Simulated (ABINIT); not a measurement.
The system is TeOs.

```xyz
2
Lattice="3.6111 0.0000 0.0000 0.0000 3.6111 0.0000 0.0000 0.0000 3.7697" Properties=species:S:1:pos:R:3 pbc="T T T"
Te    1.8056    1.8056    1.8849
Os    0.0000    0.0000    0.0000
```

The cell was built by a generator and needn't be a form met in nature.

| Item | Value |
| --- | --- |
| Program | ABINIT 10.8.3 (patched build) |
| Task | relaxation of cell and atoms |
| Functional | PBE |
| Potentials or basis | JTH PAW PBE v2.0 |
| Cutoff | 408 eV |
| k mesh | 7 × 7 × 7 |
| Occupations | fermi-dirac, width 0.05 eV |
| Spin | no spin polarisation |

At the start: pressure -23.4 GPa; volume 24.58 Å³/atom.

**Question.** Where does the relaxation end?

**Answer.** Over 27 steps the energy falls by 579.6 meV/atom and the volume is 18.64 Å³/atom (-24.2 %); space group P4/mmm (No. 123, to 0.05 Å).

The path:
```tsv
step	energy change (eV)	largest force (eV/Å)	pressure (GPa)	volume (Å³)
1	0.0000	0.0000	-23.44	49.16
2	-0.4805	0.0000	-20.96	45.72
3	-0.3175	0.0000	51.20	31.05
4	-0.8363	0.0000	-16.64	42.72
5	-0.9763	0.0000	-13.44	41.23
6	-1.1384	0.0000	5.61	36.26
7	-1.1565	0.0000	-0.93	37.55
8	-1.1571	0.0000	-0.05	37.36
9	-1.1571	0.0000	0.02	37.34
10	-1.1342	0.0000	5.46	36.13
11	-1.1574	0.0000	0.22	37.29
12	-1.1577	0.0000	0.05	37.33
13	-1.0417	0.0000	-6.73	39.00
14	-1.1583	0.0000	-0.65	37.46
15	-1.1584	0.0000	-0.60	37.44
16	-1.1414	0.0000	4.82	36.27
17	-1.1587	0.0000	-0.33	37.38
18	-1.1588	0.0000	-0.28	37.37
19	-1.1475	0.0000	3.29	36.55
20	-1.1590	0.0000	-0.06	37.31
21	-1.1590	0.0000	-0.05	37.31
22	-1.1492	0.0000	-0.07	37.21
23	-1.1591	0.0000	0.03	37.29
24	-1.1592	0.0000	0.01	37.29
25	-1.1592	0.0000	-0.07	37.30
26	-1.1592	0.0000	0.08	37.27
27	-1.1592	0.0000	0.00	37.28
```

Final structure:
```yaml
crystal:
  lattice:
    - [3.25994, 0.00000, 0.00000]
    - [0.00000, 3.25994, 0.00000]
    - [0.00000, 0.00000, 3.50819]
  atoms:
    - { symbol: Te, position: [0.50000, 0.50000, 0.50000] }
    - { symbol: Os, position: [0.00000, 0.00000, 0.00000] }
```

Caveat: the volume moved by over 15 %.

Timing: the PBE cell relaxation behind this (2 atoms in its input) took 5.4 min of wall time on one thread of Arm Neoverse V2. Command: `abinit run.abi > log 2>&1`. The host was shared, so the time is rough.
